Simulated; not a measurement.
The calculation used DFT PBE, scalar-relativistic, plane waves, PAW, and for the lanthanide a 4f-in-core norm-conserving potential. All cells share a 660 eV cutoff and Γ-centred k meshes spaced about 0.3 Å⁻¹ or finer (0.25 for metals, 2π included). No spin polarisation.

Temperature and zero-point effects are left out.

Two forms of Cs₃Pr were relaxed alike.

A.

```yaml
crystal:
  lattice:
    - [4.47905, 0.00000, 0.00000]
    - [-2.23953, 3.87897, 0.00000]
    - [0.00000, 0.00000, 34.00398]
  atoms:
    - { symbol: Cs, position: [0.33333, 0.66667, 0.10981] }
    - { symbol: Cs, position: [0.66667, 0.33333, 0.60981] }
    - { symbol: Cs, position: [0.33333, 0.66667, 0.39019] }
    - { symbol: Cs, position: [0.66667, 0.33333, 0.89019] }
    - { symbol: Cs, position: [0.33333, 0.66667, 0.75000] }
    - { symbol: Cs, position: [0.66667, 0.33333, 0.25000] }
    - { symbol: Pr, position: [0.00000, 0.00000, 0.00000] }
    - { symbol: Pr, position: [0.00000, 0.00000, 0.50000] }
```

B.

```yaml
crystal:
  lattice:
    - [4.47896, 0.00000, 0.00000]
    - [-2.23948, 3.87889, 0.00000]
    - [0.00000, 0.00000, 17.02178]
  atoms:
    - { symbol: Cs, position: [0.00000, 0.00000, 0.00000] }
    - { symbol: Cs, position: [0.66667, 0.33333, 0.71907] }
    - { symbol: Cs, position: [0.66667, 0.33333, 0.28093] }
    - { symbol: Pr, position: [0.00000, 0.00000, 0.50000] }
```

Task: Which is lower in energy, and by how much?

Result: They are level within the accuracy (under 1 meV/atom apart). A has space group P6_3/mmc (No. 194), 73.8 Å³/atom and no gap on its mesh; B has space group P-6m2 (No. 187), 73.9 Å³/atom and no gap. Even the lower one lies +0.46 eV/atom against the reference forms of the elements (uncorrected), so neither is stable at this level. In A, Cs on a site of symmetry 3m is surrounded by 6 Cs at 4.48 Å, 3 Pr at 4.54 Å and 3 Cs at 5.42 Å; around Cs on a site of symmetry -6m2 lie 6 Cs at 4.48 Å and 6 Cs at 5.42 Å; Pr has 6 Pr at 4.48 Å and 6 Cs at 4.54 Å. In B, Cs on a site of symmetry -6m2 is surrounded by 6 Cs at 4.48 Å and 6 Cs at 5.44 Å; around Cs on a site of symmetry 3m lie 6 Cs at 4.48 Å, 3 Pr at 4.54 Å and 3 Cs at 5.44 Å; Pr is surrounded by 6 Pr at 4.48 Å and 6 Cs at 4.54 Å. Both come from trial cells of a structure search.

The k mesh leaves some 4 meV/atom of noise in the energy of each metallic cell. Cells relaxed within their symmetry can be saddle points.

The lanthanide is trivalent by construction, without f bands, f moments or other valences.

Wall-clock times, where recorded: PBE cell relaxation (2 runs, 4 to 8 atoms), 3.7 to 6.4 min each on one thread; PBE phonon run, 30 min on 3 threads. They ran on Arm Neoverse V2. Launch command of the longest: `dft run input.yaml --threads 3 --pin off --max-ram 8448MiB --backend cpu --events-out ev --progress --plain --runs-dir out`. This isn't a like-for-like benchmark. The hosts were shared, and the program was a development build.
